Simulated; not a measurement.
Level of theory: DFT PBE, scalar-relativistic, plane waves, PAW. All cells share a 420 eV cutoff and Γ-centred k meshes spaced about 0.3 Å⁻¹ or finer (0.25 for metals, 2π included). Collinear spin where magnetic atoms keep a moment.

Relaxed structures of Hf2TiO5, with energies over the first row. Coordination counts O atoms around Hf and Ti (those within 1.25 times the shortest such distance or 1.15 times the sum of covalent radii; the shortest distance is added where it is long for a bond; a slash parts the counts of unlike sites).

```json
{"#": "1", "form": "P4/mmm", "sites": "Hf 1c, 1b; Ti 1d; O 4i, 1a", "V (Å³/atom)": "10.1", "coordination": "Hf 8/12, Ti 8", "ΔE (meV/atom)": "0", "moments": "no moments"}
{"#": "2", "form": "Cmmm", "sites": "Hf 4e; Ti 2c; O 8n, 2d", "V (Å³/atom)": "15.8", "coordination": "Hf 4, Ti 4", "ΔE (meV/atom)": "112", "moments": "no moments"}
```

A further structure, relaxed alike (ferromagnetic moments up to 2.5 μB):

```cif
data_structure
_symmetry_space_group_name_H-M 'P6/mmm'
_symmetry_Int_Tables_number 191
_cell_length_a 6.8267
_cell_length_b 6.8267
_cell_length_c 4.1278
_cell_angle_alpha 90.000
_cell_angle_beta 90.000
_cell_angle_gamma 120.000
_cell_volume 166.60
loop_
_atom_site_label
_atom_site_type_symbol
_atom_site_symmetry_multiplicity
_atom_site_Wyckoff_symbol
_atom_site_fract_x
_atom_site_fract_y
_atom_site_fract_z
_atom_site_occupancy
Hf1 Hf 2 d 0.33333 0.66667 0.50000 1
Ti1 Ti 1 a 0.00000 0.00000 0.00000 1
O1 O 2 c 0.33333 0.66667 0.00000 1
O2 O 3 g 0.50000 0.00000 0.50000 1
```

Q: Where does it fall in the ranking, and at what energy?

A: It is the highest, 305 meV/atom above row 1, with space group P6/mmm (No. 191) and 20.8 Å³/atom. Counting O atoms around Hf and Ti, this cell has Hf 5, Ti 18 from 3.9 Å and row 1 has Hf 8/12, Ti 8. Around Hf lie 5 O at 1.97–2.06 Å; Ti is surrounded by 18 O at 3.94–3.99 Å and 2 Ti at 4.13 Å; O on a site of symmetry -6m2 is surrounded by 2 Hf at 2.06 Å, 6 O at 2.85 Å, 3 Ti at 3.94 Å, 3 O at 3.94 Å and 2 O at 4.13 Å; O on a site of symmetry mmm is surrounded by 2 Hf at 1.97 Å, 4 O at 2.85 Å, 4 O at 3.41 Å and 4 Ti at 3.99 Å.

These runs have no spin–orbit coupling, which can matter for Hf. In such compounds of Ti a zero gap at this level may well be an artefact, since no Hubbard U is applied. Another magnetic order may lie lower. With atoms moved at random, row 1 (by 0.35 eV/atom) fell into a lower structure. Row 2 and the further cell had no clear such test and can be saddle points.

Wall time of the runs, where recorded: PBE cell relaxation (3 runs, 8 atoms), 1.8 to 3.8 min each on one thread; PBE phonon run, 14 min on 3 threads. They ran on Intel Xeon Platinum 8259CL (Skylake/Cascade Lake). Launch command of the longest: `dft run input.yaml --threads 3 --pin off --max-ram 7680MiB --backend cpu --events-out ev --progress --plain --runs-dir out`. The times give a sense of scale, and aren't a controlled comparison. The hosts were shared, so the times are rough. The program was a development build.
